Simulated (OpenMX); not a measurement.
# CrN in OpenMX: notebook, part 2 of 2

OpenMX 3.8.5. Earlier steps stand in the parts before.

**3. Single point, PBE+U, collinear spin, ferromagnetic start**

File CrN.dat:

```
System.CurrrentDirectory             ./
System.Name                          CrN
DATA.PATH                            ./DFT_DATA13
level.of.stdout                      1
level.of.fileout                     1
Species.Number                       2
<Definition.of.Atomic.Species
  Cr  Cr6.0-s3p2d2           Cr_PBE13
  N   N6.0-s2p2d1            N_PBE13
Definition.of.Atomic.Species>

<Hubbard.U.values
  Cr  1s 0.0 2s 0.0 3s 0.0 1p 0.0 2p 0.0 1d 2.0 2d 0.0
  N   1s 0.0 2s 0.0 1p 0.0 2p 0.0 1d 0.0
Hubbard.U.values>

Atoms.Number                         2
Atoms.SpeciesAndCoordinates.Unit     FRAC
<Atoms.SpeciesAndCoordinates
    1  Cr    0.5000000000    0.5000000000    0.2941200000   8.500  5.500  off
    2  N     0.0000000000    0.0000000000    0.2941200000   2.500  2.500  off
Atoms.SpeciesAndCoordinates>

Atoms.UnitVectors.Unit               Ang
<Atoms.UnitVectors
     2.7241200000    0.0000000000    0.0000000000
     0.0000000000    2.7241200000    0.0000000000
     0.0000000000    0.0000000000   23.8000000000
Atoms.UnitVectors>

scf.XcType                           GGA-PBE
scf.SpinPolarization                 on
scf.Hubbard.U                        on
scf.Hubbard.Occupation               dual
scf.ElectronicTemperature            580.226
scf.energycutoff                     400.0
scf.maxIter                          120
scf.EigenvalueSolver                 band
scf.Kgrid                            7 7 1
scf.Mixing.Type                      rmm-diis
scf.Init.Mixing.Weight               0.01
scf.Min.Mixing.Weight                0.001
scf.Max.Mixing.Weight                0.2
scf.Mixing.History                   8
scf.Mixing.StartPulay                20
scf.criterion                        1.0e-7
MD.Type                              nomd
```

Potentials or basis: OpenMX 2013 PBE set, Cr6.0-s3p2d2, N6.0-s2p2d1, grid cutoff 400 Ry.

Command:

```sh
$ openmx CrN.dat -nt 1 > CrN.std
```

CrN.out:

```text
Required cutoff energy (Ryd) for 3D-grids = 400.0000
      Used cutoff energy (Ryd) for 3D-grids = 381.3727, 381.3727, 404.6999
  Num. of grids of a-, b-, and c-axes = 32, 32, 288

  Num.Grid1.    32
  Num.Grid2.    32
  Num.Grid3.   288

  Cell_Volume =   1191.861891357570 (Bohr^3)
  GridVol     =      0.004041415376 (Bohr^3)
  Cell vectors (bohr) of the grid cell (gtv)
    gtv_a =  0.160870011250,  0.000000000000,  0.000000000000
    gtv_b =  0.000000000000,  0.160870011250,  0.000000000000
    gtv_c =  0.000000000000,  0.000000000000,  0.156164856001
    |gtv_a| =  0.160870011250
    |gtv_b| =  0.160870011250
    |gtv_c| =  0.156164856001

***********************************************************

***********************************************************
                  SCF history at MD= 1
***********************************************************

   SCF=   1  NormRD=  1.000000000000  Uele= -21.148018483123
   SCF=   2  NormRD=  2.296913956585  Uele= -21.145541889298
   SCF=   3  NormRD=  2.285416225382  Uele= -20.915766577931
   SCF=   4  NormRD=  1.257474622142  Uele= -20.510666618785
   SCF=   5  NormRD=  0.824582905528  Uele= -20.178453851611
   SCF=   6  NormRD=  0.522740071692  Uele= -19.984756980822
   SCF=   7  NormRD=  0.346060274475  Uele= -19.861148615215
   SCF=   8  NormRD=  0.234238467942  Uele= -19.781168846379
   SCF=   9  NormRD=  0.163193461135  Uele= -19.727840259914
   SCF=  10  NormRD=  0.118333412404  Uele= -19.691175175735
[... 11 lines left out ...]
   SCF=  22  NormRD=  0.002322452669  Uele= -19.566846994334
   SCF=  23  NormRD=  0.000549756420  Uele= -19.568028481312
   SCF=  24  NormRD=  0.000415884809  Uele= -19.566228609587
   SCF=  25  NormRD=  0.000517430627  Uele= -19.566521468210
   SCF=  26  NormRD=  0.000069520390  Uele= -19.567185739198
   SCF=  27  NormRD=  0.000009771831  Uele= -19.567013210333
   SCF=  28  NormRD=  0.000000997087  Uele= -19.566999599169
   SCF=  29  NormRD=  0.000000293953  Uele= -19.566998964490
   SCF=  30  NormRD=  0.000000029094  Uele= -19.566998416623
   SCF=  31  NormRD=  0.000000013662  Uele= -19.566998431389

***********************************************************
        Total energy (Hartree) at MD = 1
***********************************************************

  Uele.        -19.566998431389

  Ukin.         47.784076627598
  UH0.        -516.748891430077
  UH1.           0.028439531157
  Una.         -46.776079551872
  Unl.          -5.406295153134
  Uxc0.         -8.140536702844
  Uxc1.         -6.042365875769
  Ucore.       437.664344534549
  Uhub.          0.046601712094
  Ucs.           0.000000000000
  Uzs.           0.000000000000
  Uzo.           0.000000000000
  Uef.           0.000000000000
  UvdW           0.000000000000
  Utot.        -97.590706308300

  Note:
[... 19 lines left out ...]
  (see also PRB 72, 045121(2005) for the energy contributions)

[... 232 lines left out ...]
  d3z^2-r^2   1   0.0000 -0.0000 -0.0256
  dx^2-y^2    1   0.0000 -0.0000 -0.0000
[... 40 lines left out ...]
  px          1   0.9944 -0.0409  0.0000  0.0000 -0.0000  0.0000 -0.0000 -0.0076
  py          1  -0.0409 -0.9944  0.0000 -0.0000 -0.0000 -0.0000  0.0000  0.0968
  pz          1  -0.0000 -0.0000 -0.0000 -0.0000  0.0000 -0.0000 -0.0000  0.0000
  d3z^2-r^2   0  -0.0000  0.0000  0.0000  0.0000 -0.5499  0.0003 -0.0000  0.0000
  dx^2-y^2    0   0.0000 -0.0000  0.0000  0.0000 -0.0004 -0.9659 -0.0000 -0.0000
  dxy         0  -0.0000 -0.0000  0.0000 -0.0000  0.0000  0.0000 -0.9991  0.0000
  dxz         0  -0.0000  0.0000  0.9130  0.0516  0.0000  0.0000  0.0000  0.0000
  dyz         0   0.0000  0.0000  0.0516 -0.9130 -0.0000 -0.0000  0.0000 -0.0000
  d3z^2-r^2   1  -0.0000  0.0000  0.0000  0.0000  0.0038 -0.0000 -0.0000 -0.0000
  dx^2-y^2    1   0.0000 -0.0000  0.0000 -0.0000  0.0001  0.2591  0.0000 -0.0000
  dxy         1  -0.0000 -0.0000  0.0000 -0.0000 -0.0000 -0.0000  0.0431  0.0000
  dxz         1   0.0000 -0.0000 -0.4041 -0.0228 -0.0000 -0.0000 -0.0000  0.0000
  dyz         1  -0.0000 -0.0000 -0.0228  0.4041  0.0000  0.0000 -0.0000 -0.0000

                   17      18      19
  Individual      0.9986  0.9992  1.0057

  s           0   0.0000  0.0001  0.9962
  s           1   0.0000  0.0000  0.0750
  s           2   0.0000  0.0000  0.0258
  px          0  -0.9923 -0.0000  0.0000
  py          0  -0.0775  0.0000  0.0000
  pz          0   0.0000 -0.9996  0.0001
  px          1  -0.0968 -0.0000  0.0000
  py          1  -0.0076  0.0000  0.0000
  pz          1   0.0000 -0.0285  0.0000
  d3z^2-r^2   0   0.0000 -0.0000  0.0311
  dx^2-y^2    0  -0.0000 -0.0000 -0.0000
  dxy         0  -0.0000  0.0000  0.0000
  dxz         0   0.0000  0.0000 -0.0000
  dyz         0   0.0000  0.0000  0.0000
  d3z^2-r^2   1  -0.0000 -0.0000 -0.0152
  dx^2-y^2    1  -0.0000 -0.0000 -0.0000
  dxy         1  -0.0000  0.0000  0.0000
  dxz         1   0.0000 -0.0000  0.0000
  dyz         1   0.0000 -0.0000  0.0000

    2    N

     spin= 0

  Sum =  2.644517705112

                    1       2       3       4       5       6       7       8
  Individual     -0.0097 -0.0066 -0.0066  0.0014  0.0035  0.0050  0.0050  0.0089

  s           0  -0.0000  0.0000 -0.0000  0.0143  0.0000 -0.0000  0.0000  0.0023
  s           1  -0.0000 -0.0000  0.0000 -0.1967 -0.0000 -0.0000  0.0000 -0.9805
  px          0   0.0000 -0.0009  0.0121  0.0000  0.0000  0.0000  0.0000  0.0000
  py          0  -0.0000 -0.0121 -0.0009  0.0000  0.0000 -0.0000  0.0000  0.0000
  pz          0  -0.1598  0.0000  0.0000 -0.0000  0.0000 -0.0000 -0.0000  0.0000
  px          1  -0.0000 -0.0777  0.9969  0.0000  0.0000  0.0000  0.0000 -0.0000
  py          1  -0.0000 -0.9969 -0.0777  0.0000  0.0000 -0.0000  0.0000  0.0000
  pz          1  -0.9872  0.0000 -0.0000  0.0000  0.0000 -0.0000 -0.0000  0.0000
  d3z^2-r^2   0  -0.0000  0.0000 -0.0000  0.9804 -0.0000 -0.0000  0.0000 -0.1967
  dx^2-y^2    0   0.0000  0.0000 -0.0000  0.0000  0.0000  0.0000 -0.0000  0.0000
  dxy         0  -0.0000 -0.0000 -0.0000 -0.0000 -1.0000 -0.0000  0.0000  0.0000
  dxz         0  -0.0000  0.0000 -0.0000  0.0000 -0.0000  0.9973  0.0729 -0.0000
  dyz         0   0.0000  0.0000  0.0000 -0.0000  0.0000 -0.0729  0.9973  0.0000

                    9      10      11      12      13
  Individual      0.0101  0.5039  0.6434  0.6434  0.8429

  s           0  -0.0000  0.0000 -0.0000 -0.0000  0.9999
  s           1   0.0000 -0.0000  0.0000  0.0000  0.0050
  px          0  -0.0000  0.0000  0.2861  0.9581  0.0000
  py          0  -0.0000 -0.0000 -0.9581  0.2861  0.0000
  pz          0  -0.0000 -0.9872  0.0000  0.0000  0.0000
  px          1   0.0000  0.0000 -0.0035 -0.0116  0.0000
  py          1  -0.0000 -0.0000  0.0116 -0.0035 -0.0000
  pz          1  -0.0000  0.1598 -0.0000 -0.0000 -0.0000
  d3z^2-r^2   0   0.0000 -0.0000  0.0000  0.0000 -0.0135
  dx^2-y^2    0   1.0000  0.0000  0.0000  0.0000  0.0000
  dxy         0   0.0000  0.0000 -0.0000  0.0000  0.0000
  dxz         0  -0.0000  0.0000 -0.0000 -0.0000  0.0000
  dyz         0   0.0000  0.0000  0.0000 -0.0000 -0.0000

     spin= 1

  Sum =  3.118424916036

                    1       2       3       4       5       6       7       8
  Individual     -0.0081 -0.0081 -0.0026  0.0001  0.0007  0.0007  0.0037  0.0038

  s           0   0.0000  0.0000  0.0000 -0.0071  0.0000  0.0000 -0.0000  0.0004
  s           1   0.0000  0.0000  0.0000 -0.3253  0.0000 -0.0000  0.0000 -0.9456
  px          0   0.0022  0.0115 -0.0000  0.0000  0.0000 -0.0000 -0.0000  0.0000
  py          0  -0.0115  0.0022 -0.0000  0.0000  0.0000  0.0000 -0.0000  0.0000
  pz          0  -0.0000  0.0000  0.1255  0.0000 -0.0000  0.0000 -0.0000  0.0000
  px          1   0.1889  0.9819 -0.0000 -0.0000  0.0000 -0.0000 -0.0000  0.0000
  py          1  -0.9819  0.1889 -0.0000  0.0000  0.0000  0.0000 -0.0000  0.0000
  pz          1  -0.0000  0.0000  0.9921  0.0000 -0.0000  0.0000 -0.0000  0.0000
  d3z^2-r^2   0  -0.0000 -0.0000  0.0000 -0.9456 -0.0000  0.0000 -0.0000  0.3253
  dx^2-y^2    0  -0.0000 -0.0000  0.0000 -0.0000 -0.0000 -0.0000  0.0000  0.0000
  dxy         0  -0.0000  0.0000  0.0000 -0.0000 -0.0000 -0.0000  1.0000  0.0000
  dxz         0  -0.0000 -0.0000  0.0000 -0.0000  0.1586 -0.9873 -0.0000  0.0000
  dyz         0   0.0000 -0.0000 -0.0000  0.0000  0.9873  0.1586  0.0000  0.0000

                    9      10      11      12      13
  Individual      0.0072  0.7178  0.7178  0.8016  0.8839

  s           0   0.0000 -0.0000  0.0000  0.0001  1.0000
  s           1  -0.0000  0.0000 -0.0000 -0.0000 -0.0020
  px          0   0.0000  0.9992 -0.0388 -0.0000  0.0000
  py          0   0.0000 -0.0388 -0.9992  0.0000  0.0000
  pz          0   0.0000 -0.0000 -0.0000 -0.9921  0.0001
  px          1  -0.0000 -0.0117  0.0005  0.0000 -0.0000
  py          1   0.0000  0.0005  0.0117 -0.0000 -0.0000
  pz          1   0.0000  0.0000  0.0000  0.1255 -0.0000
  d3z^2-r^2   0   0.0000  0.0000 -0.0000 -0.0000 -0.0069
  dx^2-y^2    0  -1.0000  0.0000 -0.0000  0.0000  0.0000
  dxy         0   0.0000 -0.0000 -0.0000  0.0000  0.0000
  dxz         0  -0.0000 -0.0000  0.0000 -0.0000 -0.0000
  dyz         0  -0.0000  0.0000  0.0000  0.0000 -0.0000

***********************************************************
       xyz-coordinates (Ang) and forces (Hartree/Bohr)
***********************************************************

<coordinates.forces
  2
    1    Cr     1.36206   1.36206   7.00006   0.000000000288  0.000000000000 -0.000208104195
    2     N     0.00000   0.00000   7.00006  -0.000000000284 -0.000000000000  0.000029088320
coordinates.forces>

***********************************************************
       Fractional coordinates of the final structure
***********************************************************

     1     Cr     0.50000000000000   0.50000000000000   0.29412000000000
     2      N     0.00000000000000   0.00000000000000   0.29412000000000
```

Wall time 38 s (1 thread of Arm Neoverse V2, shared host); peak memory 0.43 GiB.

What came out:

| Quantity | Value |
| --- | --- |
| Free energy | -2655.5932 eV |
| Largest force | 0.011 eV/Å |
| Band gap on the k mesh | none (metal or under the smearing width) |
| Net moment | 2.96 μB per cell |
| Site moments | Cr +3.43; N -0.47 μB |
| Mulliken charges | Cr +0.76; N -0.76 e |

Forces in eV/Å, atoms in the order of the input:
```
Cr   0.000  0.000 -0.011
N    0.000  0.000  0.001
```

Caveat: no basis functions reach into the vacuum, so the work function isn't listed; Mulliken charges move with the basis; U acts on the first radial function of the shell alone, so its value doesn't carry over to other programs; the basis of atomic orbitals isn't converged, which shifts pressures, moduli and gaps; only a ferromagnetic start was run, and an antiferromagnetic order may lie lower in energy. The state reached can hang on the start; a lower one may exist.
